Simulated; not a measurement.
These are results of DFT PBE, scalar-relativistic, plane waves, PAW, and for the lanthanide a 4f-in-core norm-conserving potential, in the program, not measurements. All cells share a 690 eV cutoff and Γ-centred k meshes spaced at most about 0.3 Å⁻¹ (about 0.25 or finer for metals, 2π included). No spin polarisation in the final relaxations.

All energies are static (0 K, no zero-point motion). All come from trial cells, and lower structures may exist.

Question: Order these relaxed structures of HoTe3 by energy, lowest first, with the energy over the lowest of them.
A.

Space group Pm-3m (No. 221). a = 4.858 Å, b = 4.858 Å, c = 4.858 Å, α = 90.00°, β = 90.00°, γ = 90.00°
```csv
atom,site,symmetry,x,y,z
Ho,1a,m-3m,0.0000,0.0000,0.0000
Te,3c,4/mm.m,0.5000,0.5000,0.0000
```

B.

Space group Fm-3m (No. 225). a = 7.680 Å, b = 7.680 Å, c = 7.680 Å, α = 90.00°, β = 90.00°, γ = 90.00°
| atom | site | symmetry | x | y | z |
| --- | --- | --- | --- | --- | --- |
| Ho | 4a | m-3m | 0.0000 | 0.0000 | 0.0000 |
| Te | 4b | m-3m | 0.5000 | 0.0000 | 0.0000 |
| Te | 8c | -43m | 0.2500 | 0.2500 | 0.7500 |

C.

Space group Im-3m (No. 229). a = 6.375 Å, b = 6.375 Å, c = 6.375 Å, α = 90.00°, β = 90.00°, γ = 90.00°
```tsv
atom	site	symmetry	x	y	z
Ho	2a	m-3m	0.0000	0.0000	0.0000
Te	6b	4/mm.m	0.5000	0.0000	0.0000
```

D.

Space group P6_3/mmc (No. 194). a = 6.645 Å, b = 6.645 Å, c = 5.969 Å, α = 90.00°, β = 90.00°, γ = 120.00°
| atom | site | symmetry | x | y | z |
| --- | --- | --- | --- | --- | --- |
| Ho | 2d | -6m2 | 0.3333 | 0.6667 | 0.7500 |
| Te | 6h | mm2 | 0.1740 | 0.3480 | 0.2500 |

Answer: C (0 meV/atom), D (51 meV/atom), B (161 meV/atom), A (195 meV/atom). Forms: C Im-3m; D Ni3Sn (D0_19) type, P6_3/mmc; B BiF3 (D0_3) type, Fm-3m; A Cu3Au (L1_2) type, Pm-3m. Counting Te atoms around Ho (those within 1.25 times the shortest such distance or 1.15 times the sum of covalent radii, 1.27 where that leaves under three; a plus sign parts nearer from farther groups): C has Ho 6; D has Ho 12; B has Ho 8+6; A has Ho 12.

Spin–orbit coupling, which can matter for Te, is left out. In Im-3m, Fm-3m, Pm-3m an odd number of valence electrons (the lanthanide is held trivalent, its 4f shell in the core) allows no gap without spin; another valence of the lanthanide, a larger cell or a magnetic state could open one. Cells relaxed within their symmetry can be saddle points. The part of the Crystallography Open Database at hand lists HoTe3 in space group No. 63, which no cell shown has. Some structure types and database cells were kept out of the candidates from the start, so a known form may be missing.

The lanthanide is trivalent by construction, without f bands, f moments or other valences.

Time and hardware: 4 of the runs behind this (PBE cell relaxation; inputs of 4 to 8 atoms) took 1.7 to 20 min of wall time each, on one thread of Intel Xeon at 2.5 GHz (Skylake/Cascade Lake). Launch command: `dft run input.yaml --threads 1 --pin off --max-ram 2560MiB --backend cpu --events-out ev --progress --plain --runs-dir out`. The hosts were shared, so the times are rough. The program was a development build.
